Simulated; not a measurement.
This log comes from an electronic-structure code, run on a free-standing GaSe-type monolayer of InSe. The cell was relaxed beforehand with r2SCAN.

Structure:
```xyz
4
Lattice="4.0372 0.0000 0.0000 -2.0186 3.4963 0.0000 0.0000 0.0000 33.7652" Properties=species:S:1:pos:R:3 pbc="T T F"
In    0.0000    2.3309   12.3981
In    0.0000    2.3309    9.6019
Se    2.0186    1.1654   13.6605
Se    2.0186    1.1654    8.3395
```
Two periodic directions, a and b.

The output, standing remarks left out:
```
scf.n_extra_bands = 5 over 29 filled bands (N_el = 58.0): the run solves 34 bands
Pseudopotential: In, paw, valence charge 13, recommended cutoff 420 eV (normal)
Pseudopotential: Se, paw, valence charge 16, recommended cutoff 420 eV (normal)
Functional definition: PBE
Crystal: 4 atoms, lattice volume = 476.611 Å³
Basis set: ecut = 420 eV, 9341 PW (Γ)
Bands: 34, of which v1, the nominal top of the filled ones, is band 29 counted from 1 (28 counted from 0)
Symmetry: 12 space group operations
Space group: P-6m2 (ITA 187)
k-points: 19 of 144 (time reversal used)
preconditioner: auto → Resta (q_TF=auto, 1.921 Å⁻¹)  ε∞=1.6  [insulator: Δε(μ)=1.517 eV  σ=0.020 eV  ℏωp=10.5 eV]
WARN: The input density's exchange-correlation potential varies sharply where the density is thin. Do not read a vacuum level from v_tot or v_xc, or from such a field of the output density. […]
SCF converged after 7 iterations
Free energy (F): -22135.921587 eV
Fermi energy:    -5.130337 eV
--- Forces (eV/Å), atoms counted from 1 ---
  atom   1  In      0.00000      0.00000    -0.11373
  atom   2  In      0.00000      0.00000      0.11373
  atom   3  Se      0.00000      0.00000      0.25035
  atom   4  Se      0.00000      0.00000    -0.25035
--- 2D stress c σ (N/m, compression-positive) ---
        1.380185       0.000000       0.000000
        0.000000       1.380185       0.000000
        0.000000       0.000000       0.000000
  P = ½ c Tr σ = 1.3802 N/m
--- Band table (eV; the first three rows and the last of 19) ---
  k-point 0: bands = […, -8.9568, -6.5031, -6.5031, -6.4264, -6.4264, -5.9937, -4.3987, -3.1985, -0.9494, -0.9494, …]
  k-point 1: bands = […, -8.9816, -6.9173, -6.8210, -6.5899, -6.5029, -5.9407, -4.0200, -2.8203, -1.3480 (-1.3480°), -0.8725, …]
  k-point 2: bands = […, -9.1378, -7.6749, -7.4246, -6.8105, -6.6992, -5.9203, -3.4513, -2.5164, -1.5927 (-1.5927°), -0.7169, …]
  k-point 18: bands = […, -10.6151, -9.0851, -8.7687, -7.7014, -7.2380, -7.0149, -3.3314, -2.7959, -1.8408, -0.8336, …]
```

**Question.** What input produced it? Give the YAML, leaving the band path aside.

**Answer.**
```yaml
crystal:
  # lattice and atoms as above
  periodic: [true, true, false]
kpoints:
  mp_grid: { grid: [12, 12, 1] }
hamiltonian:
  xc: pbe
scf:
  occupations: { method: fermi_dirac, width: 0.02 }
  n_extra_bands: 5
output:
  forces: true
  stress: true
  eigenvalues: true
```
A single point prints forces and stress when the output block asks for them. A stress in N/m and a mesh with one point along c mark a sheet. Keys that only write grids to files are left aside. Not every key shows in the log; this is the file that was used.

Run as `dft run input.yaml --threads 2 --pin off --max-ram 20275MiB --backend cpu --events-out ev --progress --plain --runs-dir out`. Wall time 19 s on 2 threads of AMD EPYC 7R13 Processor (Zen 3) (shared host), load about 4.5 per core; peak host memory 1 GiB.

Computed, not measured; no magnetism was allowed, and whether the structure is a known phase isn't checked.

Spin-orbit coupling is left out, which matters wherever the heavy atoms make up the band edges.
